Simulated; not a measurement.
## Sn, hcp: geometry optimisation

Level of theory: DFT, BLYP, plane waves (420 eV) with PAW, scalar-relativistic. (PAW data from PBE, frozen cores regenerated.)

k-point mesh 11×11×6, Fermi-Dirac smearing 0.1 eV, no spin polarisation. Cell and atoms relax.

Starting structure:

```
Sn
1.0
     3.40987    0.00000    0.00000
    -1.70493    2.95303    0.00000
     0.00000    0.00000    5.56831
Sn
2
Direct
  0.33333 0.66667 0.25000
  0.66667 0.33333 0.75000
```

Question: What cell does the relaxation end in?

Answer: P6_3/mmc with a = 3.493 Å, c = 5.802 Å (c/a = 1.661); 30.66 Å³ per atom against 28.03 at the start (9.4 %).

Question: How much energy does the relaxation gain?

Answer: 30.3 meV per atom.

Path of the relaxation (the plane waves are chosen anew near the end, which can shift the energy a little):

```
step  E − E(final) (meV/atom)  V (Å³/atom)  P (GPa)  max force (eV/Å)
   0                    30.27       28.035     3.88             0.000
   1                     0.42       30.743    -0.11             0.000
   2                     0.35       30.661    -0.02             0.000
   3                     0.00       30.661    -0.03             0.000
```

The BLYP relaxation behind this (2 atoms in its input) took 6.2 s (wall time) on 2 threads of Arm Neoverse V1. The host was shared, so the time is rough. The program was a development build.
